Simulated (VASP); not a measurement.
A run of VASP 6.6.1 is set up as follows.

The input INCAR:

```
PREC = Accurate
ENCUT = 520
EDIFF = 1E-7
ISMEAR = 0
SIGMA = 0.1
LREAL = F
LASPH = T
NELM = 100
ALGO = Fast
ISIF = 2
LWAVE = F
LCHARG = F
GGA = PE
NBANDS = 14
```

KPOINTS

```
regular mesh
0
Gamma
  24 24 24
```

File POSCAR:

```
AlAu
1.0
    1.5825500441      0.9136856940      4.0103185592
   -1.5825500441      0.9136856940      4.0103185592
    0.0000000000     -1.8273713879      4.0103185592
Al Au
1 1
Direct
    0.0000000000      0.0000000000      0.0000000000
    0.5000000000      0.5000000000      0.5000000000
```

Potentials or basis: VASP PAW PBE potentials, release 64 (Al, Au).

Launch:

```bash
$ cat potpaw_PBE.64/Al/POTCAR potpaw_PBE.64/Au/POTCAR > POTCAR
$ mpirun -np 1 vasp_std > vasp.out
```

Question: What does it give for the pressure?

Answer: -0.2 GPa.

Question: Estimate the band gap on the k mesh.

Answer: None (metal or under the smearing width).

Stress tensor (GPa, compression positive):
```
-0.10  0.00  0.00
 0.00 -0.10  0.00
 0.00  0.00 -0.27
```

The run has no spin-orbit coupling, so splittings on Au are missing.

Time and hardware: the PBE single point behind this (2 atoms in its input) took 16 min (wall time) on one MPI rank of Intel Xeon Platinum 8488C (Sapphire Rapids). The host was shared with other jobs.
